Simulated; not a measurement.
**HfO2 (Fm-3m): the equilibrium volume**

Aim: the volume at which the pressure of HfO2 (Fm-3m) vanishes. This structure was made by substitution into a known type, so it needn't be the compound's stable form.

Method: DFT PBE, scalar-relativistic, plane waves, PAW.

3 further runs of the same task are left out: 2 that didn't finish, 1 set aside as unsound or not needed.

## Step 1: The system as given

The structure is cubic, space group Fm-3m (No. 225). The conventional cell has a = 5.159 Å, b = 5.159 Å, c = 5.159 Å, α = 90.00°, β = 90.00°, γ = 90.00°. Hf (site symmetry m-3m) has 8 O at 2.23 Å as nearest neighbours. O (site symmetry -43m) is surrounded by 4 Hf at 2.23 Å.

As a file:

```
CELL_PARAMETERS angstrom
0.00000 2.57949 2.57949
2.57949 0.00000 2.57949
2.57949 2.57949 0.00000
ATOMIC_POSITIONS crystal
Hf 0.00000 0.00000 0.00000
O 0.25000 0.25000 0.25000
O 0.75000 0.75000 0.75000
```

## Step 2: The first run (PBE, 6×6×6 mesh)

Input file input.yaml:

```yaml
crystal:
  lattice:
    - [0.0, 2.5794921319, 2.5794921319]
    - [2.5794921319, 0.0, 2.5794921319]
    - [2.5794921319, 2.5794921319, 0.0]
  atoms:
    - { symbol: Hf, position: [0.0, 0.0, 0.0] }
    - { symbol: O, position: [0.25, 0.25, 0.25] }
    - { symbol: O, position: [0.75, 0.75, 0.75] }
basis:
  ecutwfc: 420
kpoints:
  mp_grid: { grid: [6, 6, 6] }
hamiltonian:
  xc: pbe
scf:
  occupations: { method: gaussian, width: 0.1 }
output:
  forces: true
  stress: true
  eigenvalues: true
```

Run with:

```console
dft run input.yaml --threads 8 --pin off --max-ram 14336MiB --backend cpu --events-out ev --progress --plain --runs-dir out
```

The log of the run:

```text
Warning: RAYON_NUM_THREADS=8 ignored (pool sized by the plan → 8); use --threads N
Engine: dft, aarch64-unknown-linux-gnu
Pseudopotentials: kind: paw
Pseudopotential: Hf, paw, valence charge 26, recommended cutoff 420 eV (normal), Hf.paw
Pseudopotential: O, paw, valence charge 6, recommended cutoff 420 eV (normal), O.paw
Functional definition: PBE
  parameter kappa = 0.804
  parameter beta = 0.06672455060314922
  exchange = pbe_x(kappa = kappa, mu = beta*pi^2/3)
  correlation = pbe_c(beta = beta)
Crystal: 3 atoms, lattice volume = 34.327 Å³
Basis set: ecut = 420 eV, 645 PW (Γ), exchange–correlation on 50×50×50 points (8 copies of the dense FFT grid, shifted against one another)
Bands: 23, of which v1, the nominal top of the filled ones, is band 19 counted from 1 (18 counted from 0)
Symmetry: 48 space group operations
Space group: Fm-3m (ITA 225), of the structure as read, at distance tolerance 3.2e-5 Å
k-points: 16 of 216
Non-local potential: Hf, projectors of the file, l = 0: 3, l = 1: 2, l = 2: 2, l = 3: 3
Non-local potential: O, projectors of the file, l = 0: 2, l = 1: 2, l = 2: 1
PAW form: soft (Blöchl's): semilocal exchange-correlation on the pseudo side does not see the compensation charge
PAW one-centre angular grid: Hf, 590 points (default); XC on 64 Gauss nodes
PAW one-centre angular grid: O, 110 points (default); XC on 64 Gauss nodes
Initial density: superposition of atomic densities (neutral atoms: chi_scale 0, normalization atom), corrected by the library's trained network
Initial wavefunctions: pseudopotential atomic-orbital guess
Functional: x = pbe(κ = 0.804, μ = 0.2195149727645171), c = pbe(β = 0.06672455060314922)
SCF iter   1: F=—  HF=-16861.377598 eV  |F-HF|=—  |Δ(HF+E_count)|=         —  Δρ=2.41e-3  dr2=1.48e-3  ethr=1.77e-3  ⟨swp⟩=4.2  Hψ=1330  notcnv=0
preconditioner: auto → none  [insulator: Δε(μ)=3.678 eV  Ē_g=18.029 eV  σ=0.100 eV  W_gap=1.00  n_scr=14 (ndim 8)  ℏωp=38.0 eV  f_vac=0.071  D(μ)=0.00/eV (n_scr^D=0)  ε∞_Penn≈5.4]
SCF iter   2: F=—  HF=-16861.378553 eV  |F-HF|=—  |Δ(HF+E_count)|=   9.55e-4  Δρ=1.91e-3  dr2=9.56e-4  ethr=3.90e-6  ⟨swp⟩=2.0  Hψ=764  notcnv=0
SCF iter   3: F=—  HF=-16861.378380 eV  |F-HF|=—  |Δ(HF+E_count)|=   1.73e-4  Δρ=6.53e-4  dr2=5.24e-5  ethr=2.52e-6  ⟨swp⟩=2.2  Hψ=546  notcnv=0
SCF iter   4: F=—  HF=-16861.378652 eV  |F-HF|=—  |Δ(HF+E_count)|=   2.72e-4  Δρ=1.58e-4  dr2=7.18e-6  ethr=1.38e-7  ⟨swp⟩=2.0  Hψ=656  notcnv=0
SCF iter   5: F=—  HF=-16861.378651 eV  |F-HF|=—  |Δ(HF+E_count)|=   1.73e-6  Δρ=5.70e-5  dr2=6.91e-7  ethr=1.89e-8  ⟨swp⟩=2.9  Hψ=699  notcnv=0
SCF iter   6: F=—  HF=-16861.378650 eV  |F-HF|=—  |Δ(HF+E_count)|=   1.23e-7  Δρ=2.65e-5  dr2=1.39e-7  ethr=1.82e-9  ⟨swp⟩=2.8  Hψ=564  notcnv=0
SCF iter   7: F=-16861.378650 eV  HF=-16861.378650 eV  |F-HF|=2.07e-8  |Δ(HF+E_count)|=   2.14e-8  Δρ=9.69e-6  dr2=2.57e-8  ethr=2.63e-10  ⟨swp⟩=4.5  Hψ=1428  notcnv=0
SCF 1 converged in 7 iterations: F = -16861.378650 eV  dr2 = 2.57e-8
SCF converged after 7 iterations
Free energy (F): -16861.378650 eV
Harris-Foulkes:  -16861.378650 eV  (|F-HF|=2.07e-8)
Internal energy: -16861.378650 eV  (E = F + TS)
E sigma→0 (E₀):  -16861.378650 eV
Fermi energy:    16.846337 eV
--- Per-component energies (eV) ---
  E_band       = 11.117282
  E_kinetic    = 767.512006
  E_local      = -5885.096584  (includes V_loc(G=0)·N_el)
  E_nonlocal   = -1147.899387
  E_hartree    = 2686.450323
  E_xc         = -446.690921
  E_vxc        = -453.395622  (∫ρ·V_xc dr)
  E_paw        = -7241.655097  (= ΣΔE_a)
  E_vpaw       = 1357.102198  (= ΣTr[D̂ρ^β])
  E_aug_tail   = 0.004914  (compensation charges beyond the density's cutoff)
  E_ewald      = -5594.003905
  E_smearing   = -0.000000  (= −TS)
  E_closure    = -0.000000  (closes the sum)
  Σ components = -16861.378650   (vs F -16861.378650, Δ=0.00e0)
--- Forces (eV/Å), atoms counted from 1 ---
  atom   1  Hf    -0.00000000     0.00000000    -0.00000000
  atom   2  O      0.00000000    -0.00000000     0.00000000
  atom   3  O      0.00000000     0.00000000    -0.00000000
  max |Σ_I F_I| component: 1.45e-18 eV/Å
--- Stress (GPa, compression-positive) ---
       -8.182300       0.000000       0.000000
        0.000000      -8.182300      -0.000000
       -0.000000      -0.000000      -8.182300
  P = ⅓ Tr σ = -8.1823 GPa (-81.823 kbar)
--- Band table (eV; the first three rows and the last of 16) ---
  k-point 0: bands = ["-46.2608", "-14.7724", "-14.7724", "-14.7724", "-3.4307", "-0.8072", "3.8272", "3.8272", "3.8272", "3.8837", "3.8837", "3.8837", "4.0672", "9.9471", "9.9471", "9.9471", "14.4268", "14.4268", "14.4268", "18.7824", "18.7824", "20.3989", "24.8218"]
  k-point 1: bands = ["-46.2582", "-14.8630", "-14.7826", "-14.7826", "-3.1210", "-1.0176", "3.8315", "3.8315", "3.8334", "3.8762", "3.8762", "3.8839", "4.0069", "10.1932", "10.1932", "10.6043", "13.6831", "13.9980", "13.9980", "19.1861", "19.1861", "21.3576", "23.8746"]
  k-point 2: bands = ["-46.2530", "-15.0361", "-14.8028", "-14.8028", "-2.5205", "-1.3478", "3.8369", "3.8369", "3.8501", "3.8662", "3.8662", "3.8843", "3.9268", "10.6957", "10.6957", "11.8434", "12.5266", "13.4133", "13.4133", "19.5157", "19.5157", "21.5395", "23.9597"]
  k-point 15: bands = ["-46.2469", "-15.0738", "-14.9404", "-14.8732", "-1.7487", "-1.6250", "3.8483", "3.8542", "3.8563", "3.8570", "3.8594", "3.8657", "3.8848", "9.4107", "10.7992", "12.0936", "13.0223", "13.6267", "14.8768", "19.3051", "20.1234", "21.3911", "22.0676"]
```

Wall time 0.37 s (8 threads of Arm Neoverse V1, shared host); peak memory 0.32 GiB.

Result: volume 11.442 Å³/atom, pressure -8.18 GPa, gap on the mesh 3.66 eV.

## Step 3: Full relaxation (PBE, 6×6×6 mesh)

Changes to input.yaml since step 2:

```diff
@@ -21 +21,6 @@
   eigenvalues: true
+relax:
+  adjacent_minimum: "off"
+  f_tol: 0.05
+  max_steps: 50
+  cell: { stress_tol: 0.5 }
```

Run with:

```console
dft run input.yaml --threads 8 --pin off --max-ram 14336MiB --backend cpu --events-out ev --progress --plain --runs-dir out
```

The log of the run:

```text
Warning: RAYON_NUM_THREADS=8 ignored (pool sized by the plan → 8); use --threads N
[... 9 set-up lines as earlier in the session ...]
Crystal: 3 atoms, lattice volume = 34.327 Å³
Basis set: ecut = 420 eV, 645 PW (Γ), exchange–correlation on 50×50×50 points (8 copies of the dense FFT grid, shifted against one another)
Bands: 23, of which v1, the nominal top of the filled ones, is band 19 counted from 1 (18 counted from 0)
[... 2 set-up lines as earlier in the session ...]
k-points: 16 of 216
[... 8 set-up lines as earlier in the session ...]
SCF iter   1: F=—  HF=-16861.377598 eV  |F-HF|=—  |Δ(HF+E_count)|=         —  Δρ=2.41e-3  dr2=1.48e-3  ethr=1.77e-3  ⟨swp⟩=4.2  Hψ=1330  notcnv=0
preconditioner: auto → none  [insulator: Δε(μ)=3.678 eV  Ē_g=18.029 eV  σ=0.100 eV  W_gap=1.00  n_scr=14 (ndim 8)  ℏωp=38.0 eV  f_vac=0.071  D(μ)=0.00/eV (n_scr^D=0)  ε∞_Penn≈5.4]
SCF iter   2: F=—  HF=-16861.378553 eV  |F-HF|=—  |Δ(HF+E_count)|=   9.55e-4  Δρ=1.91e-3  dr2=9.56e-4  ethr=3.90e-6  ⟨swp⟩=2.0  Hψ=764  notcnv=0
SCF iter   3: F=—  HF=-16861.378380 eV  |F-HF|=—  |Δ(HF+E_count)|=   1.73e-4  Δρ=6.53e-4  dr2=5.24e-5  ethr=2.52e-6  ⟨swp⟩=2.2  Hψ=546  notcnv=0
SCF iter   4: F=—  HF=-16861.378652 eV  |F-HF|=—  |Δ(HF+E_count)|=   2.72e-4  Δρ=1.58e-4  dr2=7.18e-6  ethr=1.38e-7  ⟨swp⟩=2.0  Hψ=656  notcnv=0
SCF iter   5: F=—  HF=-16861.378651 eV  |F-HF|=—  |Δ(HF+E_count)|=   1.73e-6  Δρ=5.70e-5  dr2=6.91e-7  ethr=1.89e-8  ⟨swp⟩=2.9  Hψ=699  notcnv=0
SCF iter   6: F=—  HF=-16861.378650 eV  |F-HF|=—  |Δ(HF+E_count)|=   1.23e-7  Δρ=2.65e-5  dr2=1.39e-7  ethr=1.82e-9  ⟨swp⟩=2.8  Hψ=564  notcnv=0
SCF iter   7: F=-16861.378650 eV  HF=-16861.378650 eV  |F-HF|=2.07e-8  |Δ(HF+E_count)|=   2.14e-8  Δρ=9.69e-6  dr2=2.57e-8  ethr=2.63e-10  ⟨swp⟩=4.5  Hψ=1428  notcnv=0
SCF 1 converged in 7 iterations: F = -16861.378650 eV  dr2 = 2.57e-8
relax step   1: F+E_penalty+E_count = -16861.37865041 eV  Δ(F+E_penalty+E_count) = +0.000e0 eV  max|allowed force component| = 1.349e-18 eV/Å  Δτ_max = 0.0000 Å  P = -8.182 GPa  Ω = 34.327 Å³  (7 SCF iters, dr2 threshold 1.00e-7 eV, accepted)
[... 12 lines left out ...]
relax step   2: F+E_penalty+E_count = -16861.41474210 eV  Δ(F+E_penalty+E_count) = -3.609e-2 eV  max|allowed force component| = 5.493e-18 eV/Å  Δτ_max = 0.0000 Å  P = +2.508 GPa  Ω = 32.828 Å³  energy of the carried Pulay correction = +7.685e-3 eV  (6 SCF iters, dr2 threshold 3.00e-7 eV, accepted)
[... 9 lines left out ...]
relax step   3: F+E_penalty+E_count = -16861.41546647 eV  Δ(F+E_penalty+E_count) = -7.244e-4 eV  max|allowed force component| = 4.240e-18 eV/Å  Δτ_max = 0.0000 Å  P = -0.131 GPa  Ω = 33.168 Å³  energy of the carried Pulay correction = +5.913e-3 eV  (5 SCF iters, dr2 threshold 3.00e-7 eV, accepted)
[... 9 lines left out ...]
relax step   4: F+E_penalty+E_count = -16861.40997328 eV  Δ(F+E_penalty+E_count) = +5.493e-3 eV  max|allowed force component| = 4.915e-18 eV/Å  Δτ_max = 0.0000 Å  P = -0.387 GPa  Ω = 33.168 Å³  stress off target by 3.87e-1 GPa  SCF on the basis re-selected at this cell (its energy is not comparable with the rows above)  (5 SCF iters)
basis re-selected at this cell: Δ(F+E_penalty+E_count) = +5.493e-3 eV, ΔP = -0.256 GPa vs the last step (what re-selecting the basis moved, of the pressure what is left beyond the Pulay correction that the steps carried, after the strain that the cell walked since its last selection, with what the two solves' SCF thresholds leave and, on support functions, any second-order correction that the steps lacked; it is no measure of the basis error at this ecutwfc). This SCF's stress stands 3.87e-1 GPa from its target on what of the cell is left free (relax.cell.stress_tol is 5.00e-1 GPa) and its largest allowed force component is 4.92e-18 eV/Å (relax.f_tol is 5.00e-2 eV/Å): within both
SCF converged after 5 iterations
Free energy (F): -16861.409973 eV
Harris-Foulkes:  -16861.409973 eV  (|F-HF|=1.73e-9)
Internal energy: -16861.409973 eV  (E = F + TS)
E sigma→0 (E₀):  -16861.409973 eV
Fermi energy:    17.568952 eV
--- Per-component energies (eV) ---
  E_band       = 38.937291
  E_kinetic    = 770.624703
  E_local      = -5786.947502  (includes V_loc(G=0)·N_el)
  E_nonlocal   = -1147.475663
  E_hartree    = 2650.713758
  E_xc         = -447.542392
  E_vxc        = -454.543859  (∫ρ·V_xc dr)
  E_paw        = -7242.370423  (= ΣΔE_a)
  E_vpaw       = 1355.847715  (= ΣTr[D̂ρ^β])
  E_aug_tail   = 0.005009  (compensation charges beyond the density's cutoff)
  E_ewald      = -5658.417463
  E_smearing   = -0.000000  (= −TS)
  E_closure    = 0.000000  (closes the sum)
  Σ components = -16861.409973   (vs F -16861.409973, Δ=0.00e0)
--- Forces (eV/Å), atoms counted from 1 ---
  atom   1  Hf    -0.00000000    -0.00000000     0.00000000
  atom   2  O      0.00000000    -0.00000000     0.00000000
  atom   3  O      0.00000000     0.00000000    -0.00000000
  max |Σ_I F_I| component: 2.31e-18 eV/Å
--- Stress (GPa, compression-positive) ---
       -0.387434      -0.000000      -0.000000
       -0.000000      -0.387434       0.000000
       -0.000000      -0.000000      -0.387434
  P = ⅓ Tr σ = -0.3874 GPa (-3.874 kbar)
--- Band table (eV; the first three rows and the last of 16) ---
  k-point 0: bands = ["-45.4189", "-13.9480", "-13.9480", "-13.9480", "-2.9652", "-0.1907", "4.6837", "4.6837", "4.6837", "4.7467", "4.7467", "4.7467", "4.9457", "10.4155", "10.4155", "10.4155", "15.0878", "15.0878", "15.0878", "19.5406", "19.5406", "21.3427", "25.9120"]
  k-point 1: bands = ["-45.4158", "-14.0554", "-13.9598", "-13.9598", "-2.6284", "-0.4178", "4.6887", "4.6887", "4.6905", "4.7380", "4.7380", "4.7470", "4.8765", "10.6733", "10.6733", "11.1190", "14.3404", "14.6388", "14.6388", "19.9743", "19.9743", "22.2910", "24.9057"]
  k-point 2: bands = ["-45.4094", "-14.2591", "-13.9834", "-13.9834", "-1.9937", "-0.7508", "4.6946", "4.6946", "4.7094", "4.7270", "4.7270", "4.7475", "4.7879", "11.1934", "11.1934", "12.4286", "13.1605", "14.0413", "14.0413", "20.3248", "20.3248", "22.4422", "24.9925"]
  k-point 15: bands = ["-45.4020", "-14.3031", "-14.1454", "-14.0657", "-1.1836", "-1.0122", "4.7069", "4.7125", "4.7128", "4.7156", "4.7189", "4.7277", "4.7492", "9.8975", "11.3505", "12.6919", "13.6296", "14.2472", "15.5483", "20.0979", "20.9673", "22.3605", "23.0341"]
--- Relaxed structure (3 steps of the walk, 3 accepted, 1 SCFs on fresh bases) ---
  F+E_penalty+E_count = -16861.40997328 eV   max|allowed force component| = 4.915e-18 eV/Å   (the final SCF, on the basis selected at the relaxed cell)
  cell:  # Å, volume = 33.1677 Å³
    - [-6.241830740297098e-34, 2.5501280444159082, 2.5501280444159082]
    - [2.5501280444159082, 1.1623817450043064e-34, 2.5501280444159082]
    - [2.5501280444159082, 2.5501280444159082, -4.331066227961252e-34]
  atoms:
    - { symbol: Hf, position: [1.4665685524407824e-34, -1.7696445339174277e-34, -7.39461646866634e-35] }
    - { symbol: O, position: [0.25, 0.25, 0.25] }
    - { symbol: O, position: [0.75, 0.75, 0.75] }
```

Run time: 1.2 s. Hardware: 8 threads of Arm Neoverse V1, shared host; peak memory 0.34 GiB.

Relaxation path:

```
step  energy from step 1 (meV/atom)  largest force component (eV/Å)  pressure (GPa)  volume (Å³/atom)
   1                            0.0                           0.000           -8.18            11.442
   2                          -12.0                           0.000            2.51            10.943
   3                          -12.3                           0.000           -0.13            11.056
   4                          -10.4                           0.000           -0.39            11.056
```

Step 1 is the start. Step 4 repeats the geometry before it on a plane-wave basis chosen anew for the final cell, which shifts the energy by +1.8 meV/atom.

In short: volume 11.056 Å³/atom, pressure -0.39 GPa, gap on the mesh 3.74 eV.

(Continued in part 2 of 2.)
